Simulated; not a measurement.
# How much does Ni in Al(111), 2x2 scatter?

How strong a scatterer is Ni in Al(111), 2x2, and does relaxation matter?

Program: an electronic-structure code. Level of theory: plane-wave DFT, PBE, PAW files, collinear spin; ballistic transport by layer matching (Landauer), zero bias; PAW set soft_1, in the first sound run; inputs show where later runs differ. Results are calculated unless marked as measured.

### 1. Starting point

The cell holds 44 atoms: 43 Al and 1 Ni. Cell: a = 5.725 Å, b = 5.725 Å, c = 25.761 Å, α = 86.8°, β = 93.2°, γ = 120.0°. It derives from Al. Regions: lead, 24 atoms (24 Al); scattering region, 20 atoms (19 Al and 1 Ni). The structure is stacked along c, and the current runs across the ab planes.

### 2. Transmission at ideal sites

The defect sits in one plane of the supercell, all atoms on ideal sites; the layers about the cell's end are the lead. The mesh across the current, 12×12, is finer than the density's, because channels open and close sharply across the zone. Energies from -0.1 to 0.1 eV in steps of 0.05 eV are too few for the program's thermal sum, so it prints no conductance; for a metal the transmission near the Fermi level serves, at a fraction of the cost.

The input, input.yaml:

```yaml
crystal:
  lattice:
    - [5.7246940741, 0.0, 0.0]
    - [-2.862347037, 4.957730497, 0.0]
    - [-1.4311735185, 0.8262884162, 25.7080622609]
  atoms:
    - { symbol: Al, position: [0.0075757576, 0.9924242424, 0.0454545455] }
    - { symbol: Al, position: [0.0075757576, 0.4924242424, 0.0454545455] }
    - { symbol: Al, position: [0.5075757576, 0.9924242424, 0.0454545455] }
    - { symbol: Al, position: [0.5075757576, 0.4924242424, 0.0454545455] }
    - { symbol: Al, position: [0.1893939394, 0.3106060606, 0.1363636364] }
    - { symbol: Al, position: [0.1893939394, 0.8106060606, 0.1363636364] }
    - { symbol: Al, position: [0.6893939394, 0.3106060606, 0.1363636364] }
    - { symbol: Al, position: [0.6893939394, 0.8106060606, 0.1363636364] }
    - { symbol: Al, position: [0.3712121212, 0.1287878788, 0.2272727273] }
    - { symbol: Al, position: [0.3712121212, 0.6287878788, 0.2272727273] }
    - { symbol: Al, position: [0.8712121212, 0.1287878788, 0.2272727273] }
    - { symbol: Al, position: [0.8712121212, 0.6287878788, 0.2272727273] }
    - { symbol: Al, position: [0.053030303, 0.946969697, 0.3181818182] }
    - { symbol: Al, position: [0.053030303, 0.446969697, 0.3181818182] }
    - { symbol: Al, position: [0.553030303, 0.946969697, 0.3181818182] }
    - { symbol: Al, position: [0.553030303, 0.446969697, 0.3181818182] }
    - { symbol: Al, position: [0.2348484848, 0.2651515152, 0.4090909091] }
    - { symbol: Al, position: [0.2348484848, 0.7651515152, 0.4090909091] }
    - { symbol: Al, position: [0.7348484848, 0.2651515152, 0.4090909091] }
    - { symbol: Al, position: [0.7348484848, 0.7651515152, 0.4090909091] }
    - { symbol: Ni, position: [0.4166666667, 0.0833333333, 0.5], spin: 1.0 }
    - { symbol: Al, position: [0.4166666667, 0.5833333333, 0.5] }
    - { symbol: Al, position: [0.9166666667, 0.0833333333, 0.5] }
    - { symbol: Al, position: [0.9166666667, 0.5833333333, 0.5] }
    - { symbol: Al, position: [0.0984848485, 0.9015151515, 0.5909090909] }
    - { symbol: Al, position: [0.0984848485, 0.4015151515, 0.5909090909] }
    - { symbol: Al, position: [0.5984848485, 0.9015151515, 0.5909090909] }
    - { symbol: Al, position: [0.5984848485, 0.4015151515, 0.5909090909] }
    - { symbol: Al, position: [0.2803030303, 0.2196969697, 0.6818181818] }
    - { symbol: Al, position: [0.2803030303, 0.7196969697, 0.6818181818] }
    - { symbol: Al, position: [0.7803030303, 0.2196969697, 0.6818181818] }
    - { symbol: Al, position: [0.7803030303, 0.7196969697, 0.6818181818] }
    - { symbol: Al, position: [0.4621212121, 0.0378787879, 0.7727272727] }
    - { symbol: Al, position: [0.4621212121, 0.5378787879, 0.7727272727] }
    - { symbol: Al, position: [0.9621212121, 0.0378787879, 0.7727272727] }
    - { symbol: Al, position: [0.9621212121, 0.5378787879, 0.7727272727] }
    - { symbol: Al, position: [0.1439393939, 0.8560606061, 0.8636363636] }
    - { symbol: Al, position: [0.1439393939, 0.3560606061, 0.8636363636] }
    - { symbol: Al, position: [0.6439393939, 0.8560606061, 0.8636363636] }
    - { symbol: Al, position: [0.6439393939, 0.3560606061, 0.8636363636] }
    - { symbol: Al, position: [0.3257575758, 0.1742424242, 0.9545454545] }
    - { symbol: Al, position: [0.3257575758, 0.6742424242, 0.9545454545] }
    - { symbol: Al, position: [0.8257575758, 0.1742424242, 0.9545454545] }
    - { symbol: Al, position: [0.8257575758, 0.6742424242, 0.9545454545] }
magnetization:
  spin_polarized: true
kpoints:
  mp_grid: { grid: [5, 5, 1] }
hamiltonian:
  xc: pbe
  pseudopotentials: { kind: paw, paw: { folder: soft_1 } }
scf:
  occupations: { method: fermi_dirac, width: 0.1 }
output:
  transmission: { leads: [[0, 4]], kmesh: [12, 12], e_range: [-0.1, 0.1], de: 0.05 }
  write_potential: true
  write_density: true
  volumetric_format: npy
  elf: true
```

Launch:

```console
$ dft run input.yaml --threads 4 --pin off --max-ram 15360MiB --backend cpu --events-out ev --progress --plain --runs-dir out
```

Numbers of over 12 decimals in the logs are rounded to 6 here.

Output:

```text
Engine: dft, aarch64-unknown-linux-gnu
Pseudopotentials: kind: paw
Pseudopotential: Al, paw, valence charge 3, recommended cutoff 420 eV (normal), soft_1/Al.paw
Pseudopotential: Ni, paw, valence charge 18, recommended cutoff 420 eV (normal), soft_1/Ni.paw
Functional definition: PBE
  parameter kappa = 0.804
  parameter beta = 0.066725
  exchange = pbe_x(kappa = kappa, mu = beta*pi^2/3)
  correlation = pbe_c(beta = beta)
Crystal: 44 atoms, lattice volume = 729.633 Å³
Basis set: ecut = 420 eV, 14337 PW (Γ)
Bands: 118, of which v1, the nominal top of the filled ones, is band 74 counted from 1 (73 counted from 0)
Symmetry: 4 space group operations
Space group: C2/m (ITA 12), of the structure as read, at distance tolerance 9.0e-5 Å
Magnetic group: BNS 12.58 (UNI 65), of the structure as read, at distance tolerance 9.0e-5 Å
k-points: 9 of 25
Non-local potential: Al, projectors of the file, l = 0: 2, l = 1: 2, l = 2: 1
Non-local potential: Ni, projectors of the file, l = 0: 3, l = 1: 2, l = 2: 3, l = 3: 1
PAW form: soft (Blöchl's): semilocal exchange-correlation on the pseudo side does not see the compensation charge
PAW one-centre angular grid: Al, 110 points (default); XC on 64 Gauss nodes
PAW one-centre angular grid: Ni, 590 points (default); XC on 64 Gauss nodes
Initial density: superposition of atomic densities (chi_scale 0.1, normalization cell)
Starting moments: Σ|m| = 1 μB on 1 of 44 sites
Initial wavefunctions: pseudopotential atomic-orbital guess
Functional: x = pbe(κ = 0.804, μ = 0.219515), c = pbe(β = 0.066725)
SCF iter   1: F=—  HF=-28953.190550 eV  |F-HF|=—  |Δ(HF+E_count)|=         —  Δρ=1.79e-2 (↑1.69e-2 ↓1.79e-2)  dr2=9.42e0  dr2_m=1.18e0  M=0.183 μB ∫|m|=0.297 μB  β_m=0.30  ethr=3.10e-3  ⟨swp⟩=6.8  Hψ=9840  notcnv=0  defer=26
Mixer restart at iter 1: flushing history
preconditioner: auto → Kerker (q_TF=auto, 2.089 Å⁻¹)  [metal: Δε(μ)=0.008 eV  Ē_g=6.528 eV  σ=0.100 eV  W_gap=0.02  n_scr=96 (ndim 8)  ℏωp=16.2 eV  f_vac=0.000  D(μ)=21.30/eV (n_scr^D=148)]
spin=Collinear: Kerker preconditioning applied to the charge; magnetization (m = ρ↑ − ρ↓) channel mixes plain (no charge-response kernel on spin).
SCF iter   2: F=—  HF=-28953.280409 eV  |F-HF|=—  |Δ(HF+E_count)|=   8.99e-2  Δρ=1.57e-2 (↑1.25e-2 ↓1.57e-2)  dr2=4.46e0  dr2_m=7.68e-1  M=0.121 μB ∫|m|=0.213 μB  β_m=0.65  ethr=3.10e-3  ⟨swp⟩=1.0  Hψ=2448  notcnv=0  defer=44
SCF iter   3: F=—  HF=-28953.139883 eV  |F-HF|=—  |Δ(HF+E_count)|=   1.41e-1  Δρ=1.06e-2 (↑1.06e-2 ↓9.26e-3)  dr2=1.55e0  dr2_m=2.97e-3  M=0.014 μB ∫|m|=0.038 μB  β_m=0.52  ethr=3.03e-3  ⟨swp⟩=2.9  Hψ=4310  notcnv=0  defer=185
SCF iter   4: F=—  HF=-28953.027140 eV  |F-HF|=—  |Δ(HF+E_count)|=   1.13e-1  Δρ=6.32e-3 (↑5.24e-3 ↓6.32e-3)  dr2=1.11e0  dr2_m=2.06e-3  M=0.004 μB ∫|m|=0.028 μB  β_m=0.42  ethr=1.05e-3  ⟨swp⟩=2.2  Hψ=4398  notcnv=0  defer=194
SCF iter   5: F=—  HF=-28952.939008 eV  |F-HF|=—  |Δ(HF+E_count)|=   8.81e-2  Δρ=2.03e-3 (↑1.53e-3 ↓2.03e-3)  dr2=1.42e-1  dr2_m=5.21e-4  M=0.003 μB ∫|m|=0.018 μB  β_m=0.60  ethr=7.53e-4  ⟨swp⟩=2.0  Hψ=3146  notcnv=0  defer=194
SCF iter   6: F=—  HF=-28952.922325 eV  |F-HF|=—  |Δ(HF+E_count)|=   1.67e-2  Δρ=4.86e-4 (↑4.86e-4 ↓3.78e-4)  dr2=4.01e-3  dr2_m=2.42e-5  M=0.001 μB ∫|m|=0.007 μB  β_m=0.80  ethr=9.66e-5  ⟨swp⟩=2.0  Hψ=2666  notcnv=0  defer=194
SCF iter   7: F=—  HF=-28952.923318 eV  |F-HF|=—  |Δ(HF+E_count)|=   9.93e-4  Δρ=9.38e-5 (↑9.38e-5 ↓7.25e-5)  dr2=2.23e-4  dr2_m=1.80e-6  M=0.000 μB ∫|m|=0.003 μB  β_m=0.82  ethr=2.73e-6  ⟨swp⟩=2.0  Hψ=2694  notcnv=0  defer=190
SCF iter   8: F=—  HF=-28952.923248 eV  |F-HF|=—  |Δ(HF+E_count)|=   7.01e-5  Δρ=3.86e-5 (↑3.86e-5 ↓3.42e-5)  dr2=5.16e-5  dr2_m=9.02e-8  M=0.000 μB ∫|m|=0.001 μB  β_m=0.88  ethr=1.52e-7  ⟨swp⟩=1.7  Hψ=2554  notcnv=0  defer=190
SCF iter   9: F=—  HF=-28952.923244 eV  |F-HF|=—  |Δ(HF+E_count)|=   3.45e-6  Δρ=1.31e-5 (↑1.31e-5 ↓1.20e-5)  dr2=5.62e-6  dr2_m=4.20e-9  M=0.000 μB ∫|m|=0.000 μB  β_m=0.92  ethr=3.51e-8  ⟨swp⟩=2.0  Hψ=2246  notcnv=0  defer=190
SCF iter  10: F=—  HF=-28952.923244 eV  |F-HF|=—  |Δ(HF+E_count)|=   5.86e-8  Δρ=7.48e-7 (↑5.21e-7 ↓7.48e-7)  dr2=5.09e-9  dr2_m=1.74e-10  M=0.000 μB ∫|m|=0.000 μB  β_m=0.96  ethr=3.82e-9  ⟨swp⟩=2.0  Hψ=2418  notcnv=0  defer=190
SCF iter  11: F=-28952.923244 eV  HF=-28952.923244 eV  |F-HF|=5.68e-10  |Δ(HF+E_count)|=   4.56e-9  Δρ=1.53e-7 (↑1.33e-7 ↓1.53e-7)  dr2=8.22e-10  dr2_m=9.92e-12  M=0.000 μB ∫|m|=0.000 μB  ethr=3.46e-12  ⟨swp⟩=11.6  Hψ=9842  notcnv=0
SCF 1 converged in 11 iterations: F = -28952.923244 eV  dr2 = 8.22e-10
  greatest PAW one-centre occupation: 1.001 electrons in one spin orbital (limit 2), on the Ni atom at site 20 (counted from 0), in its partial waves of l = 1
WARN: the starting moments were not kept: the SCF closed with an absolute magnetisation of 1.9e-5 μB, where they sum to 1 μB in size (1 site). That is at most 0.1 of that sum. Measured as dr2_m measures the in/out step, that magnetisation stands 2.3e-11 eV from none, at or under the dr2_threshold of 1.0e-7 eV: it is no larger than a step whose dr2_m would equal this threshold. The system may hold no moment; this SCF  [...]
transmission: 278 of 2752 steps passed
transmission: 558 of 2752 steps passed
[...]
transmission: 2752 of 2752 steps passed
SCF converged after 11 iterations
Magnetization: 0.0000 μB (73.5000 up, 73.5000 down)
Absolute magnetization: 0.0000 μB (∫|ρ↑−ρ↓|, with the PAW one-centre terms)
Spin contamination: 0.0000 ħ² per cell (⟨S²⟩ above its minimum at these occupations)
Per-site moments (μB) at R_I (Å): [(3.00150462239687e-8, 1.180718), (4.3166484458219605e-8, 1.180718), (3.179849598096506e-8, 1.180718), (3.001504640184094e-8, 1.180718), (2.429023636666604e-8, 1.180718), (2.194071025767542e-8, 1.180718), (2.1940710082621756e-8, 1.180718), (-4.43558849021592e-8, 1.180718), (9.657031724700731e-8, 1.180718), (5.818461653531133e-8, 1.180718), (5.81846164578838e-8, 1.180718), (2.33198388 [...]
Free energy (F): -28952.923244 eV
Harris-Foulkes:  -28952.923244 eV  (|F-HF|=5.68e-10)
Internal energy: -28952.242471 eV  (E = F + TS)
E sigma→0 (E₀):  -28952.582858 eV
Entropy (-TS):   -0.680773 eV (-15.472 meV/atom)
Fermi energy:    8.024244 eV
--- Per-component energies (eV) ---
  E_band       = -4.015629
  E_kinetic    = 1299.240834
  E_local      = -7277.385604  (includes V_loc(G=0)·N_el)
  E_nonlocal   = 311.344004
  E_hartree    = 3904.767039
  E_xc         = -1728.432303
  E_vxc        = -1393.362874  (∫ρ·V_xc dr)
  E_paw        = -21842.885373  (= ΣΔE_a)
  E_vpaw       = -753.383928  (= ΣTr[D̂ρ^β])
  E_aug_tail   = 0.000769  (compensation charges beyond the density's cutoff)
  E_ewald      = -3618.891837
  E_smearing   = -0.680773  (= −TS)
  E_closure    = 0.000000  (closes the sum)
  Σ components = -28952.923244   (vs F -28952.923244, Δ=0.00e0)
--- Band table (eV; the first three rows and the last of 18) ---
  k-point 0 ↑: bands = [... 70 lower, 6.7857, 6.7897, 6.8719, 7.1175, 7.2852, 7.3387, 7.5071, 7.6163, ... 40 higher]
  k-point 1 ↑: bands = [... 70 lower, 7.0694, 7.1992, 7.2782, 7.5109, 7.5552, 7.6891, 7.8617, 7.8965, ... 40 higher]
  k-point 2 ↑: bands = [... 70 lower, 8.0872, 8.1133, 8.1665, 8.2469, 8.2940, 8.3499, 8.3866, 8.4692, ... 40 higher]
  k-point 8 ↓: bands = [... 70 lower, 8.0478, 8.0984, 8.1422, 8.1688, 8.1985, 8.3136, 8.4037, 8.4244, ... 40 higher]
--- Transmission ---
  basis      : 253 plane waves across, 32 finite elements along
  points     : 43, standing for a mesh of 12 x 12
  energies   : 5 from -0.100000 to 0.100000 eV about the Fermi level, 0.050000 eV apart; the leads are filled to 0.000000 eV, and channels, transmission and decay are at 0.000000 eV
  crystal 0  : Al4, at the sites [0, 4], period 2.3371 Å, over 23.37 Å; its Hamiltonian steps by up to 15.4 meV
    offset         : up to 0.0000 Å between an atom of the period and one for which it stands
    channels       : 5.506944e0 up, 5.506944e0 down
    conductance    : none, the energies end too early or step too widely for 300 K: set another output.transmission.e_range or a lower de, or, where they end at an eighth of basis.ecutwfc, a higher one
  junction   : crystal 0 to crystal 0, 0.70 to 24.07 Å
    transmission   : 4.151388e0 up, 4.151385e0 down
    conductance    : none, the energies end too early or step too widely for 300 K: set another output.transmission.e_range or a lower de, or, where they end at an eighth of basis.ecutwfc, a higher one
```

Wall time 8.7 min (4 threads of Arm Neoverse V2, shared host); peak memory 2.9 GiB.

Reading the cycles: dr2 is the Hartree energy of the density residual (eV), the measure of convergence; HF is the Harris–Foulkes estimate of the energy, which meets the free energy F at convergence.

This step gave:

| Property | Result |
| --- | --- |
| free energy | -28952.9232 eV |
| energy at zero smearing | -28952.5829 eV |
| Fermi energy | 8.024 eV |
| cell area | 28.38 Å² |
| transmission, spin up | 4.151 |
| transmission, spin down | 4.151 |
| open channels, spin up | 5.507 |
| open channels, spin down | 5.507 |
| step of the lead's potential | 15.4 meV |

Per spin. The transmission, zone mean, T up = T down by energy, zero at the Fermi level:

| energy (eV) | transmission, zone mean, T up = T down |
| --- | --- |
| -0.1000 | 4.08 |
| -0.0500 | 4.07 |
| 0.0000 | 4.15 |
| 0.0500 | 4.18 |
| 0.1000 | 4.26 |

Per spin. Table of open channels, zone mean, lead up = lead down by energy, zero at the Fermi level:

```csv
energy (eV),"open channels, zone mean, lead up = lead down"
-0.1000,5.59
-0.0500,5.59
0.0000,5.51
0.0500,5.47
0.1000,5.67
```

Transmission over k1 and k2. At 0.0000 eV from the Fermi level, spin up.

Values, 12 rows by 12 columns:
```
3.38 4.58 3.88 4.39 4.39 3.87 4.60 3.38 2.74 3.21 3.21 2.73
3.29 3.88 3.68 5.08 5.17 5.08 3.68 3.90 3.29 3.21 2.88 3.21
3.49 4.39 5.08 3.50 5.50 5.50 3.51 5.09 4.39 3.47 3.21 3.21
3.29 4.39 5.17 5.50 5.56 4.52 5.57 5.50 5.18 4.39 3.29 2.74
3.38 3.87 5.08 5.50 4.52 5.61 5.61 4.52 5.50 5.09 3.90 3.38
2.74 4.60 3.68 3.51 5.57 5.61 5.78 5.61 5.57 3.51 3.68 4.60
3.38 3.38 3.90 5.09 5.50 4.52 5.61 5.61 4.52 5.50 5.08 3.87
3.29 2.74 3.29 4.39 5.18 5.50 5.57 4.52 5.56 5.50 5.17 4.39
3.49 3.21 3.21 3.47 4.39 5.09 3.51 5.50 5.50 3.50 5.08 4.39
3.29 3.21 2.88 3.21 3.29 3.90 3.68 5.08 5.17 5.08 3.68 3.88
3.38 2.73 3.21 3.21 2.74 3.38 4.60 3.87 4.39 4.39 3.88 4.58
2.74 3.38 3.29 3.49 3.29 3.38 2.74 3.38 3.29 3.49 3.29 3.38
```
Columns: k1 (b1) from -0.5 to 0.417; rows upwards: k2 (b2) from -0.5 to 0.417.

Open channels over k1 and k2. At 0.0000 eV from the Fermi level, spin up.

Ten even steps from '_' (3.00) to '@' (7.00):
```
++####@@@@####++__::::__
::##::@@@@@@::##::::__::
::@@@@++@@@@++@@@@::::::
::@@@@@@@@++@@@@@@@@::__
++##@@@@++@@@@++@@@@##++
::##::++@@@@@@@@@@++::##
++++##@@@@++@@@@++@@@@##
::__::@@@@@@@@++@@@@@@@@
::::::::@@@@++@@@@++@@@@
::::__::::##::@@@@@@::##
++__::::__++####@@@@####
::++::::::++::++::::::++
```
Columns: k1 (b1) from -0.5 to 0.417; rows upwards: k2 (b2) from -0.5 to 0.417.

Transmission over k1 and k2. At 0.0000 eV from the Fermi level, spin down.

Ten even steps from '_' (2.73) to '@' (5.78):
```
::**--++++--**::__....__
..----##%%##----....__..
::++##::@@@@::##++::....
..++%%@@@@++@@@@%%++..__
::--##@@++@@@@++@@##--::
__**--::@@@@@@@@@@::--**
::::--##@@++@@@@++@@##--
..__..++%%@@@@++@@@@%%++
::....::++##::@@@@::##++
....__....----##%%##----
::__....__::**--++++--**
__::..::..::__::..::..::
```
Columns: k1 (b1) from -0.5 to 0.417; rows upwards: k2 (b2) from -0.5 to 0.417.

Open channels over k1 and k2. At 0.0000 eV from the Fermi level, spin down.

Ten even steps from '0' (3.00) to '9' (7.00):
```
577997750220
272999272202
299599599222
299995999920
579959959975
272599999527
557995995997
202999959999
222299599599
220227299927
502205779977
252225252225
```
Columns: k1 (b1) from -0.5 to 0.417; rows upwards: k2 (b2) from -0.5 to 0.417.

ELF of down spins in the ca plane at fractional y = 0.083, with atoms of Ni and Al within 0.2 Å of it. It is the smooth field of the valence electrons, not physical close to the nuclei.

Ten even steps from '0' (0.08) to '9' (0.92), each cell a mean:
```
65555213566665422356666501016666542124565662
65564000366665321245666501026666543234666665
66664000466665422356666531145556654445556556
65555213566665544566655555554455666565335555
65444556655544565665544444433445566665335555
64334566555423566665543221122455665555556666
54334566555544555566653111111356653334666664
65445445666665433456642126621255542224566662
65554101466665322245541149931245542224566663
66664000366665322345542136511356653335666665
66564001466665433456653111112356665555445555
65555445656655555566553211123455566664234555
65434566555433566665544344444445566555445556
54334566555433565666554555555556654445666665
65434566656655544456655531146666643224566662
```
Columns run along c (16.0 Å, from fractional 0.14 to 0.77 of the cell), rows up along a (5.7 Å). Atoms in or near the plane, at fractional coordinates: Ni at (0.50, 0.42), Al at (0.50, 0.92).

ELF in the ca plane at fractional y = 0.083, with atoms of Ni and Al within 0.2 Å of it. It is the smooth field of the valence electrons, not physical close to the nuclei.

Values, 8 rows by 16 columns, each cell a mean:
```
0.57 0.47 0.21 0.58 0.59 0.34 0.40 0.61 0.47 0.14 0.57 0.60 0.33 0.39 0.60 0.52
0.58 0.47 0.16 0.58 0.60 0.40 0.47 0.60 0.53 0.35 0.54 0.60 0.52 0.51 0.52 0.57
0.53 0.46 0.57 0.56 0.44 0.56 0.61 0.51 0.41 0.40 0.41 0.54 0.61 0.53 0.47 0.56
0.51 0.43 0.58 0.56 0.48 0.52 0.56 0.56 0.25 0.26 0.30 0.58 0.43 0.45 0.61 0.53
0.57 0.47 0.21 0.58 0.60 0.34 0.39 0.53 0.25 0.74 0.25 0.55 0.33 0.40 0.60 0.52
0.59 0.47 0.16 0.58 0.60 0.40 0.46 0.56 0.24 0.27 0.31 0.59 0.53 0.51 0.52 0.57
0.53 0.46 0.57 0.56 0.44 0.56 0.61 0.52 0.38 0.38 0.42 0.54 0.61 0.53 0.47 0.56
0.50 0.43 0.59 0.56 0.48 0.52 0.56 0.58 0.52 0.38 0.55 0.60 0.43 0.46 0.60 0.53
```
Columns run along c (16.0 Å, from fractional 0.14 to 0.77 of the cell), rows up along a (5.7 Å). Atoms in or near the plane, at fractional coordinates: Ni at (0.50, 0.42), Al at (0.50, 0.92).

Valence density in the ca plane at fractional y = 0.083, with atoms of Ni and Al within 0.2 Å of it. It is the smooth field of the valence electrons, not physical close to the nuclei.

Values in e/Å³, 8 rows by 16 columns, each cell a mean:
```
 0  0  0  0  0  0  0  0  0  0  0  0  0  0  0  0
 0  0  0  0  0  0  0  0  0  0  0  0  0  0  0  0
 0  0  0  0  0  0  0  0  0  0  0  0  0  0  0  0
 0  0  0  0  0  0  0  0  0  3  0  0  0  0  0  0
 0  0  0  0  0  0  0  0  2 24  1  0  0  0  0  0
 0  0  0  0  0  0  0  0  0  3  0  0  0  0  0  0
 0  0  0  0  0  0  0  0  0  0  0  0  0  0  0  0
 0  0  0  0  0  0  0  0  0  0  0  0  0  0  0  0
```
Columns run along c (16.0 Å, from fractional 0.14 to 0.77 of the cell), rows up along a (5.7 Å). Atoms in or near the plane, at fractional coordinates: Ni at (0.50, 0.42), Al at (0.50, 0.92).

Nearest the Fermi level spin up passes 4.15 of 5.51 channels of the lower lead and spin down 4.15 of 5.51.

### 3. Resistance at ideal sites

This step: plane-wave DFT, PBE, PAW files, collinear spin; ballistic transport by layer matching (Landauer), zero bias; area resistance of the defect plane and resistivity an atomic per cent; PAW set soft_1.

This step gave:

- area resistance: 0.2223 fΩ m²
- T over the leads' mean channel count: 0.7490
- spin asymmetry γ: 3.21e-6 (R down - R up) / (R down + R up)
- resistivity per at.% scaled from this dense plane, with the factor 3/4 for isotropic scattering: 2.854 µΩ cm

Averaged over the energies near the Fermi level, 74.9 % of the channels pass, which makes 0.222 fΩ m².

By hand, with means over the energies near the Fermi level: RA per spin = A (h/e²)(1/T − ½[1/N₁ + 1/N₂]); spin up: 28.38×10⁻²⁰ m² × 25 813 Ω × (1/4.135 − ½[1/5.521 + 1/5.521]) = 0.445 fΩ m²; spin down: 28.38×10⁻²⁰ m² × 25 813 Ω × (1/4.135 − ½[1/5.521 + 1/5.521]) = 0.445 fΩ m². The spins conduct in parallel, so 1/RA = 1/0.445 + 1/0.445 and RA = 0.222 fΩ m²; γ = (0.445 − 0.445)/(0.445 + 0.445) = 0.

[end of part 1 of 3]

[Logs are printed without paths, hosts, clocks, repeated set-up lines and the standing remarks that a program may print on its own settings, such as how far it seeks lower states.]

[Hosts, paths, dates, database ids (printed as entryN), source tags and the programs' standing remarks are cut or masked in the printed files.]
